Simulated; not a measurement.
In₄Bi₃N, ordered on the zincblende lattice (I-42m) with 8 atoms a cell, relaxed with r2SCAN. The symmetry is I-42m (No. 121, tetragonal); a = 6.354 Å, c = 12.282 Å in the conventional setting, 30.99 Å³ an atom. Around N lie 4 In at 2.21 Å; around In lie 1 N at 2.21 Å and 3 Bi at 2.90–3.01 Å; around Bi lie 4 In at 2.90 Å; around Bi lie 4 In at 3.01 Å.

```
N In Bi
1.0
    -3.17684    3.17684    6.14113
     3.17684   -3.17684    6.14113
     3.17684    3.17684   -6.14113
N In Bi
1 4 3
Cartesian
  0.0000 0.0000 0.0000
  1.9168 1.9168 4.8388
  -1.9168 1.9168 7.4434
  1.2600 1.2600 -1.3023
  1.9168 -1.9168 7.4434
  3.1768 0.0000 3.0706
  0.0000 0.0000 6.1411
  0.0000 3.1768 3.0706
```

The questions ask for values computed with an electronic-structure code on this geometry. The cell comes from a prototype generator: it can be a known phase or a hypothetical one. No magnetic order is allowed.

(1) Is there a gap with PBE, and of what kind?

(2) Estimate the gap with PBE+SOC on 6×6×6.

(3) How does the gap change from PBE to r2SCAN (6×6×6)?

(4) Estimate the gap with HSE06 on 4×4×4.

(5) What do these levels agree on?

Answers

(1) With PBE the bands overlap by 0.21 eV (counted from 1, band 51 peaks at S₀–Γ (0.80 of the way from S₀) and band 52 bottoms out at Γ–X (0.90 of the way from Γ)): no gap.

(2) With PBE+SOC the bands overlap by 0.24 eV (counted from 1, band 102 peaks at S₀–Γ (0.80 of the way from S₀) and band 103 bottoms out at Γ–X (0.90 of the way from Γ)): no gap.

(3) With r2SCAN the bands overlap by 0.18 eV (counted from 1, band 51 peaks at S₀–Γ (0.80 of the way from S₀) and band 52 bottoms out at X): no gap.

(4) HSE06 gives no gap: the lowest nominally empty band dips 0.01 eV below the top of the last filled one (its bottom at X, the top at S₀–Γ (0.80 of the way from S₀)), so the cell is a metal or semimetal at this level. (A hybrid can keep a metallic filling that it started from; no other start was tried.)

(5) No level opens a gap.

Only the levels marked +SOC include spin-orbit coupling.

Where an edge lies off the special points, it is a point of the mesh or the k point where a search put PBE's edge or least direct gap, reused for the other functionals, whose own edges may lie a little apart; PBE's own value is read along its path and can be a few hundredths of an eV high.

Timing: 6 timed runs behind this (inputs of 8 atoms) took 9.5 s to 2.4 min of wall time each (median 81 s), on 2 threads of AMD EPYC 7R13 (Zen 3), plus one NVIDIA H100 GPU for 2 of the runs. Among them: r2SCAN single point, 37 s on 2 threads; PBE band structure, 38 s on 2 threads; HSE06 single point, 2.1 min on one NVIDIA H100 GPU, with 2 threads; PBE relaxation, 2.1 min on 2 threads; r2SCAN relaxation, 2.4 min on 2 threads. Launch command of the longest: `dft run input.yaml --threads 2 --pin off --max-ram 20275MiB --backend cpu --events-out ev --progress --plain --runs-dir out`. This isn't a like-for-like benchmark. The hosts were shared, and the program was a development build.
